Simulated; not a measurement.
# ZrC (CsCl type): a single-point run

Wanted: a converged single-point run for ZrC (CsCl type), and a check of what comes out. The structure is shown as the input types it.

Program: an electronic-structure code. Level of theory: DFT, PBE, PAW with other files of the program's library (source dft), scalar-relativistic. These are calculated values, not measurements.

2 further runs of the same task are left out: 2 that didn't finish.

## (1) Starting point

It takes space group Pm-3m (No. 221, cubic). The conventional cell has a = 2.153 Å, b = 2.153 Å, c = 2.153 Å, α = 90.00°, β = 90.00°, γ = 90.00°. Zr (site symmetry m-3m) is surrounded by 8 C at 1.86 Å. C (site symmetry m-3m) is surrounded by 8 Zr at 1.86 Å.

Coordinates:

```cif
data_structure
_symmetry_space_group_name_H-M 'Pm-3m'
_symmetry_Int_Tables_number 221
_cell_length_a 2.1533
_cell_length_b 2.1533
_cell_length_c 2.1533
_cell_angle_alpha 90.000
_cell_angle_beta 90.000
_cell_angle_gamma 90.000
_cell_volume 9.98
loop_
_atom_site_label
_atom_site_type_symbol
_atom_site_symmetry_multiplicity
_atom_site_Wyckoff_symbol
_atom_site_fract_x
_atom_site_fract_y
_atom_site_fract_z
_atom_site_occupancy
Zr1 Zr 1 a 0.00000 0.00000 0.00000 1
C1 C 1 b 0.50000 0.50000 0.50000 1
```

## (2) Input and run

Contents of input.yaml:

```yaml
crystal:
  lattice:
    - [2.1532682054, 0.0, 0.0]
    - [0.0, 2.1532682054, 0.0]
    - [0.0, 0.0, 2.1532682054]
  atoms:
    - { symbol: Zr, position: [0.0, 0.0, 0.0] }
    - { symbol: C, position: [0.5, 0.5, 0.5] }
kpoints:
  mp_grid: { grid: [14, 14, 14] }
scf:
  occupations: { method: fermi_dirac, width: 0.1 }
  max_iter: 50
hamiltonian:
  xc: pbe
  pseudopotentials: { kind: paw, source: dft }
output:
  forces: true
  stress: true
  eigenvalues: true
magnetization:
  spin_polarized: true
  initial_magnetization: 7
```

Launch:

```bash
dft run input.yaml --threads 1 --pin off --max-ram 2048MiB --backend cpu --events-out ev --progress --plain --runs-dir out
```

Q: Will this input give a usable result? If not, why, and what should change?

The run converged and reported no error, with warnings (given moment on shells, seeded moment not kept). It gives a pressure of 1028 GPa, which is large; a structure far from rest gives such values too, whatever the setting.

In the input, magnetization.spin_polarized is true; magnetization.initial_magnetization is 7. What could go wrong: unrealistic starting moment. The run ends with a total moment of 0.00 μB. It still converged here, which does not make the setting sound.

Run again and compare: delete magnetization.spin_polarized and magnetization.initial_magnetization (the default then holds).

Of two timed runs behind this (inputs of 2 atoms), the shorter took 2.9 s of wall time and the longer 9.3 s, on one thread of Arm Neoverse V2. The hosts were shared with other jobs. The program was a development build.
